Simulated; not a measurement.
# YSi$_{2}$Pt$_{2}$, a known structure type with other elements, at an estimated volume

```yaml
crystal:
  lattice:
    - [4.14177, 0.00000, 0.00000]
    - [0.00000, 4.14177, 0.00000]
    - [0.00000, 0.00000, 9.71627]
  atoms:
    - { symbol: Pt, position: [0.00000, 0.00000, 0.00000] }
    - { symbol: Pt, position: [0.50000, 0.50000, 0.00000] }
    - { symbol: Si, position: [0.00000, 0.00000, 0.50000] }
    - { symbol: Si, position: [0.50000, 0.50000, 0.50000] }
    - { symbol: Pt, position: [0.00000, 0.50000, 0.37600] }
    - { symbol: Pt, position: [0.50000, 0.00000, 0.62400] }
    - { symbol: Si, position: [0.00000, 0.50000, 0.13100] }
    - { symbol: Si, position: [0.50000, 0.00000, 0.86900] }
    - { symbol: Y, position: [0.00000, 0.50000, 0.74400] }
    - { symbol: Y, position: [0.50000, 0.00000, 0.25600] }
```

Level: PBE, no spin polarisation; 420 eV; 8×8×4 Γ-centred mesh; gaussian occupations (width 0.1142 eV); the program, fixed geometry.

**Forces.** The largest is on Si7 (and as large on other atoms): 0.62 eV/Å, components (0.00, 0.00, 0.62). It makes 0° with the line to a nearest neighbour, Pt5 at 2.38 Å, pointing towards it.
**Formation energy.** -1.07 eV an atom against the elements' usual phases (free molecules for gases, crystals otherwise, with no correction for O₂ or N₂), so it is bound against them; other compounds may still compete. Relaxing would lower it.
**At the Fermi level.** It is a metal, with about 4.7 states/eV a cell as the mean within 0.25 eV of the Fermi level, mostly Pt d (30 %), Y d (30 %) and Si p (27 %).
**Stress.** The pressure is 8.1 GPa (compression positive), so with the atoms held at these fractions the cell would first expand.

Origin: a known structure type with other elements, at an estimated volume, so it need not be a known compound.

Cost: 70 s on 1 thread of Arm Neoverse V2 (shared host), peak memory 0.77 GiB (start from a saved density). The time holds forces, stress, DOS, bands, ELF.
